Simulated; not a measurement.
Level of theory: DFT PBE, scalar-relativistic, plane waves, PAW. Settings: cutoff 420 eV, Γ-centred meshes spaced at most about 0.3 Å⁻¹ (2π included), Gaussian smearing. No spin polarisation in the final relaxations.

These are static total energies at zero pressure. All come from trial cells, and lower structures may exist.

Question: Order these relaxed structures of Sn3PbS4 by energy, lowest first, with the energy over the lowest of them.
A.

```
CELL_PARAMETERS angstrom
6.22529 -4.14164 0.00000
6.22529 4.14164 0.00000
-1.23206 0.00000 4.01630
ATOMIC_POSITIONS crystal
Sn 0.98971 0.49687 0.06089
Sn 0.00410 0.00410 0.39086
Sn 0.49687 0.98971 0.06089
Pb 0.49544 0.49544 0.39323
S 0.27164 0.78161 0.93138
S 0.22415 0.22415 0.61412
S 0.72538 0.72538 0.61483
S 0.78161 0.27164 0.93138
```

B.

```
CELL_PARAMETERS angstrom
4.16619 -5.89109 0.00000
4.16619 5.89109 0.00000
0.00000 0.00000 4.16556
ATOMIC_POSITIONS crystal
Sn 0.00000 0.50000 0.00000
Sn 0.00000 0.00000 0.50000
Sn 0.50000 0.00000 0.00000
Pb 0.50000 0.50000 0.50000
S 0.75559 0.75559 0.00000
S 0.75274 0.24726 0.50000
S 0.24726 0.75274 0.50000
S 0.24441 0.24441 0.00000
```

Answer: A (0 meV/atom), B (18 meV/atom). Forms: A Cm; B Sn and Pb ordered on rock salt sites, Cmmm. Counting S atoms around Pb and Sn (those within 1.25 times the shortest such distance or 1.15 times the sum of covalent radii; a plus sign parts nearer from farther groups; the shortest distance is added where it is long for a bond; a slash parts the counts of unlike sites): A has Sn 1+4/3+2, Pb 5; B has Sn 6 from 2.9 Å, Pb 6 from 3.0 Å.

No dispersion correction is applied, so the spacing and binding between layers, chains or molecules are poorly described (Cm), and this can change margins and order among such cells. Spin–orbit coupling, which can matter for Pb, is left out. Cells relaxed within their symmetry can be saddle points. The Cm cell of Sn3PbS4 came from shaking the Cmmm one. Some types were kept out of the candidates beforehand, so the set may lack a known form.

Time and hardware: of two of the runs behind this (PBE cell relaxation; inputs of 8 atoms), the shorter needed 3 min of wall time and the longer 3.8 min, on one thread of Intel Xeon Platinum 8259CL (Skylake/Cascade Lake). Launch command: `dft run input.yaml --threads 1 --pin off --max-ram 2560MiB --backend cpu --events-out ev --progress --plain --runs-dir out`. The hosts were shared with other jobs. The program was a development build.
